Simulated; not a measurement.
Input

```yaml
crystal:
  lattice:
    - [2.4935221926, 0.0, 0.0]
    - [-1.2467610963, 2.1594535637, 0.0]
    - [0.0, 0.0, 4.0277844638]
  atoms:
    - { symbol: Co, position: [0.3333333333, 0.6666666667, 0.25], spin: 1.69 }
    - { symbol: Co, position: [0.6666666667, 0.3333333333, 0.75], spin: 1.69 }
hamiltonian:
  xc: pbe
  pseudopotentials:
    kind: paw
    paw:
      Co: "pseudopotentials/Co.paw"
basis:
  ecutwfc: 600
  fft_grid_basis: typed
kpoints:
  mp_grid: { grid: [14, 14, 8], shift: [0, 0, 0] }
magnetization:
  spin_polarized: true
scf:
  occupations: { method: fermi_dirac, width: 0.05 }
  lower_state_search: "off"
output:
  stress: true
  write_density: true
  write_potential: true
  elf: true
  volumetric_format: npy
```

Output

```
Engine: dft, x86_64-unknown-linux-gnu
Pseudopotentials: kind: paw
Pseudopotential: Co, paw, valence charge 17, recommended cutoff 420 eV (normal) 
Functional definition: PBE
  parameter kappa = 0.804
  parameter beta = 0.06672455060314922
  exchange = pbe_x(kappa = kappa, mu = beta*pi^2/3)
  correlation = pbe_c(beta = beta)
Crystal: 2 atoms, lattice volume = 21.688 Å³
Basis set: ecut = 600 eV, 713 PW (Γ)
Bands: 23, of which v1, the nominal top of the filled ones, is band 17 counted from 1 (16 counted from 0)
Symmetry: 24 space group operations
Space group: P63/mmc (ITA 194), of the structure as read, at distance tolerance 2.8e-5 Å
Magnetic group: BNS 194.263 (UNI 1493), of the structure as read, at distance tolerance 2.8e-5 Å
k-points: 120 of 1568
Non-local potential: Co, projectors of the file, l = 0: 3, l = 1: 2, l = 2: 3, l = 3: 1
PAW form: soft (Blöchl's): semilocal exchange-correlation on the pseudo side does not see the compensation charge
PAW one-centre angular grid: Co, 590 points (default); XC on 64 Gauss nodes
Initial density: superposition of atomic densities (chi_scale 0.1, normalization cell)
Starting moments: Σ|m| = 3.38 μB on 2 of 2 sites
Initial wavefunctions: pseudopotential atomic-orbital guess
Functional: x = pbe(κ = 0.804, μ = 0.2195149727645171), c = pbe(β = 0.06672455060314922)
iter 1 solved again at ethr=7.51e-4 eV; its pass at ethr=3.10e-3 eV (dr2=2.55e-1 eV) is discarded
SCF iter   1: F=—  HF=-10252.201755 eV  |F-HF|=—  |Δ(HF+E_count)|=         —  Δρ=5.41e-2 (↑1.40e-2 ↓5.41e-2)  dr2=2.55e-1  dr2_m=1.94e-1  M=3.108 μB ∫|m|=3.184 μB  β_m=1.00  ethr=7.51e-4  ⟨swp⟩=1.0  Hψ=28831  notcnv=0
SCF iter   2: F=—  HF=-10252.211564 eV  |F-HF|=—  |Δ(HF+E_count)|=   9.81e-3  Δρ=1.90e-2 (↑3.57e-3 ↓1.90e-2)  dr2=4.40e-2  dr2_m=1.88e-2  M=3.081 μB ∫|m|=3.314 μB  β_m=1.00  ethr=7.51e-4  ⟨swp⟩=2.1  Hψ=8476  notcnv=0
SCF iter   3: F=—  HF=-10252.224266 eV  |F-HF|=—  |Δ(HF+E_count)|=   1.27e-2  Δρ=5.15e-3 (↑3.39e-3 ↓5.15e-3)  dr2=3.47e-3  dr2_m=2.55e-3  M=3.083 μB ∫|m|=3.367 μB  β_m=1.00  ethr=1.30e-4  ⟨swp⟩=2.8  Hψ=10931  notcnv=0  defer=4
SCF iter   4: F=—  HF=-10252.259354 eV  |F-HF|=—  |Δ(HF+E_count)|=   3.51e-2  Δρ=3.74e-3 (↑3.74e-3 ↓6.68e-4)  dr2=1.51e-3  dr2_m=6.66e-4  M=3.093 μB ∫|m|=3.395 μB  β_m=1.00  ethr=1.02e-5  ⟨swp⟩=2.0  Hψ=11054  notcnv=0  defer=6
SCF iter   5: F=—  HF=-10252.283053 eV  |F-HF|=—  |Δ(HF+E_count)|=   2.37e-2  Δρ=3.18e-3 (↑3.18e-3 ↓4.47e-4)  dr2=1.11e-3  dr2_m=5.28e-4  M=3.105 μB ∫|m|=3.418 μB  β_m=1.00  ethr=4.44e-6  ⟨swp⟩=2.0  Hψ=7377  notcnv=0  defer=6
SCF iter   6: F=—  HF=-10252.295929 eV  |F-HF|=—  |Δ(HF+E_count)|=   1.29e-2  Δρ=2.51e-3 (↑2.51e-3 ↓4.34e-4)  dr2=6.07e-4  dr2_m=3.84e-4  M=3.117 μB ∫|m|=3.436 μB  β_m=1.00  ethr=3.27e-6  ⟨swp⟩=2.0  Hψ=6164  notcnv=0  defer=6
SCF iter   7: F=—  HF=-10252.303222 eV  |F-HF|=—  |Δ(HF+E_count)|=   7.29e-3  Δρ=1.17e-3 (↑1.17e-3 ↓9.98e-4)  dr2=1.83e-5  dr2_m=2.28e-4  M=3.128 μB ∫|m|=3.451 μB  β_m=1.00  ethr=1.78e-6  ⟨swp⟩=2.2  Hψ=8889  notcnv=0  defer=6
SCF iter   8: F=—  HF=-10252.307414 eV  |F-HF|=—  |Δ(HF+E_count)|=   4.19e-3  Δρ=1.16e-3 (↑1.16e-3 ↓6.97e-4)  dr2=2.42e-5  dr2_m=1.70e-4  M=3.137 μB ∫|m|=3.463 μB  β_m=1.00  ethr=5.38e-8  ⟨swp⟩=2.0  Hψ=9658  notcnv=0  defer=6
SCF iter   9: F=—  HF=-10252.309864 eV  |F-HF|=—  |Δ(HF+E_count)|=   2.45e-3  Δρ=7.73e-4 (↑6.88e-4 ↓7.73e-4)  dr2=1.06e-6  dr2_m=1.06e-4  M=3.145 μB ∫|m|=3.473 μB  β_m=0.30  ethr=5.38e-8  ⟨swp⟩=2.0  Hψ=9621  notcnv=0  defer=6
Mixer restart at iter 9: flushing history
spin-set hold released at iteration 9 (site moments contracting): the magnetisation degrees of freedom join the quasi-Newton model from the next iteration; the mixer history was flushed
SCF iter  10: F=—  HF=-10252.311617 eV  |F-HF|=—  |Δ(HF+E_count)|=   1.75e-3  Δρ=1.08e-3 (↑1.03e-3 ↓1.08e-3)  dr2=8.49e-7  dr2_m=2.21e-4  M=3.150 μB ∫|m|=3.480 μB  β_m=0.57  ethr=3.13e-9  ⟨swp⟩=2.7  Hψ=11159  notcnv=0  defer=6
SCF iter  11: F=—  HF=-10252.313621 eV  |F-HF|=—  |Δ(HF+E_count)|=   2.00e-3  Δρ=1.18e-3 (↑1.06e-3 ↓1.18e-3)  dr2=2.58e-6  dr2_m=2.51e-4  M=3.171 μB ∫|m|=3.506 μB  β_m=0.82  ethr=2.50e-9  ⟨swp⟩=3.1  Hψ=13823  notcnv=0  defer=6
SCF iter  12: F=—  HF=-10252.313691 eV  |F-HF|=—  |Δ(HF+E_count)|=   7.03e-5  Δρ=5.00e-4 (↑4.34e-4 ↓5.00e-4)  dr2=9.97e-5  dr2_m=5.82e-7  M=3.179 μB ∫|m|=3.517 μB  β_m=0.56  ethr=2.50e-9  ⟨swp⟩=2.5  Hψ=10966  notcnv=0  defer=6
SCF iter  13: F=—  HF=-10252.313677 eV  |F-HF|=—  |Δ(HF+E_count)|=   1.39e-5  Δρ=3.60e-4 (↑2.12e-4 ↓3.60e-4)  dr2=3.70e-5  dr2_m=1.27e-6  M=3.179 μB ∫|m|=3.518 μB  β_m=0.41  ethr=2.50e-9  ⟨swp⟩=3.0  Hψ=11761  notcnv=0  defer=6
SCF iter  14: F=—  HF=-10252.313671 eV  |F-HF|=—  |Δ(HF+E_count)|=   6.30e-6  Δρ=1.52e-4 (↑9.01e-5 ↓1.52e-4)  dr2=6.56e-6  dr2_m=2.54e-7  M=3.179 μB ∫|m|=3.517 μB  β_m=0.71  ethr=2.50e-9  ⟨swp⟩=2.0  Hψ=9708  notcnv=0  defer=6
SCF iter  15: F=—  HF=-10252.313670 eV  |F-HF|=—  |Δ(HF+E_count)|=   1.25e-6  Δρ=3.40e-5 (↑1.92e-5 ↓3.40e-5)  dr2=3.15e-7  dr2_m=1.39e-8  M=3.179 μB ∫|m|=3.517 μB  β_m=0.73  ethr=2.50e-9  ⟨swp⟩=2.0  Hψ=9220  notcnv=0  defer=6
SCF iter  16: F=-10252.313670 eV  HF=-10252.313670 eV  |F-HF|=2.99e-9  |Δ(HF+E_count)|=   6.23e-8  Δρ=3.34e-6 (↑1.80e-6 ↓3.34e-6)  dr2=3.00e-9  dr2_m=1.54e-10  M=3.179 μB ∫|m|=3.517 μB  ethr=2.94e-10  ⟨swp⟩=6.1  Hψ=32394  notcnv=0
SCF 1 converged in 16 iterations: F = -10252.313670 eV  dr2 = 3.00e-9
SCF converged after 16 iterations
Magnetization: 3.1792 μB (18.5896 up, 15.4104 down)
Absolute magnetization: 3.5186 μB (∫|ρ↑−ρ↓|, with the PAW one-centre terms)
Spin contamination: 0.0571 ħ² per cell (⟨S²⟩ above its minimum at these occupations)
Per-site moments (μB) at R_I (Å): [(1.667327493412838, 1.0211614668263853), (1.6673274934128381, 1.0211614668263853)]
Free energy (F): -10252.313670 eV
Harris-Foulkes:  -10252.313670 eV  (|F-HF|=2.99e-9)
Internal energy: -10252.297420 eV  (E = F + TS)
E sigma→0 (E₀):  -10252.305545 eV
Entropy (-TS):   -0.016250 eV (-8.125 meV/atom)
Fermi energy:    18.705356 eV
--- Per-component energies (eV) ---
  E_band       = -487.533173
  E_kinetic    = 907.394964
  E_local      = -5664.128519  (includes V_loc(G=0)·N_el)
  E_nonlocal   = 908.807660
  E_hartree    = 2374.422864
  E_xc         = -318.037266
  E_vxc        = -410.408708  (∫ρ·V_xc dr)
  E_paw        = -3030.776198  (= ΣΔE_a)
  E_vpaw       = -978.049768  (= ΣTr[D̂ρ^β])
  E_aug_tail   = 0.000068  (compensation charges beyond the density's cutoff)
  E_ewald      = -5429.980993
  E_smearing   = -0.016250  (= −TS)
  E_closure    = 0.000000  (closes the sum)
  Σ components = -10252.313670   (vs F -10252.313670, Δ=0.00e0)
--- Stress (GPa, compression-positive) ---
       -0.064514       0.000000       0.000000
        0.000000      -0.064514       0.000000
        0.000000       0.000000      -0.078542
  P = ⅓ Tr σ = -0.0692 GPa (-0.692 kbar)
--- Band table (eV; the first three rows and the last of 240) ---
  k-point 0 ↑: bands = ["-77.3553", "-77.2975", "-40.7526", "-40.4721", "-40.4721", "-40.4237", "-40.4237", "-40.4209", "9.6811", "13.5250", "16.0941", "16.1078", "16.1078", "16.4251", "16.4251", "16.7712", "16.7712", "17.8895", "17.8895", "18.5429", "25.0297", "40.4633", "42.8549"]
  k-point 1 ↑: bands = ["-77.3531", "-77.2997", "-40.7401", "-40.4703", "-40.4703", "-40.4338", "-40.4256", "-40.4256", "9.8394", "13.4903", "16.0527", "16.0648", "16.0648", "16.3814", "16.3814", "16.8708", "16.8708", "17.8813", "17.8813", "17.9362", "25.9487", "40.4065", "42.6286"]
  k-point 2 ↑: bands = ["-77.3468", "-77.3060", "-40.7046", "-40.4702", "-40.4650", "-40.4650", "-40.4308", "-40.4308", "10.3033", "13.3106", "15.9436", "16.0020", "16.0020", "16.2718", "16.2718", "16.8217", "17.0943", "17.0943", "17.8417", "17.8417", "28.0657", "39.4961", "40.8526"]
  k-point 119 ↓: bands = ["-75.2449", "-75.2449", "-38.7047", "-38.7047", "-38.6199", "-38.6199", "-38.4806", "-38.4806", "15.8301", "15.8301", "16.3848", "16.3848", "16.9276", "16.9276", "18.5391", "18.5391", "19.8131", "19.8131", "24.5394", "24.5394", "26.9167", "26.9167", "29.1593"]
```

Command:

```sh
dft run input.yaml --threads 1 --pin off --max-ram 3584MiB --backend cpu --events-out ev --progress --plain --runs-dir out
```

On 1 thread of Intel(R) Xeon(R) Platinum 8259CL CPU @ 2.50GHz (Skylake/Cascade Lake) (shared host) this took about 25 s of wall time and 25 s of CPU time.
